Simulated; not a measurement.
Level: PBE, with U_eff = 2.47 eV on Ir d (all-electron-ortho-atomic projectors), collinear spin; 420 eV; 5×5×8 Γ-centred mesh; fermi-dirac occupations (width 0.1 eV); the program, fixed geometry.

Computed maps in the lattice plane spanned by a (left to right, 4.66 Å, 14 points from zero) and b (bottom to top, 4.66 Å, 14 points from zero), 90° apart, at height 0.000 along c. The fields are smooth PAW ones with compensation charges, not the true ones near nuclei.

Valence density. Digits on a logarithmic scale: 0 up to 0.03 e/Å³, each further digit a factor of 1.6, 9 from 1.3 e/Å³ up:
```
99974212356799
99864223678889
77643235899987
54432246999986
32222346999975
11234445799863
12356655566532
13689975444321
35799996432222
56899996422344
77899985323467
99888763224689
99976532124799
99975311135799
```

**Question.** The cell is IrO2. Which atoms lie within 0.2 Å of this plane, and where (fractions of a and b)?

**Answer.** Ir at (0.00, 0.00), O at (0.30, 0.30), O at (0.70, 0.70). The whole cell:
```yaml
crystal:
  lattice:
    - [4.65786, 0.00000, 0.00000]
    - [0.00000, 4.65786, 0.00000]
    - [0.00000, 0.00000, 3.06185]
  atoms:
    - { symbol: Ir, position: [0.00000, 0.00000, 0.00000] }
    - { symbol: Ir, position: [0.50000, 0.50000, 0.50000] }
    - { symbol: O, position: [0.30400, 0.30400, 0.00000] }
    - { symbol: O, position: [0.69600, 0.69600, 0.00000] }
    - { symbol: O, position: [0.80400, 0.19600, 0.50000] }
    - { symbol: O, position: [0.19600, 0.80400, 0.50000] }
```

The state carries no moments; the state need not be the lowest.

Origin: a known structure type with other elements, at an estimated volume, so it need not be a known compound.

The run behind this (6 atoms in its input) took 74 s of wall time on one thread (processor not recorded). The program was a development build.
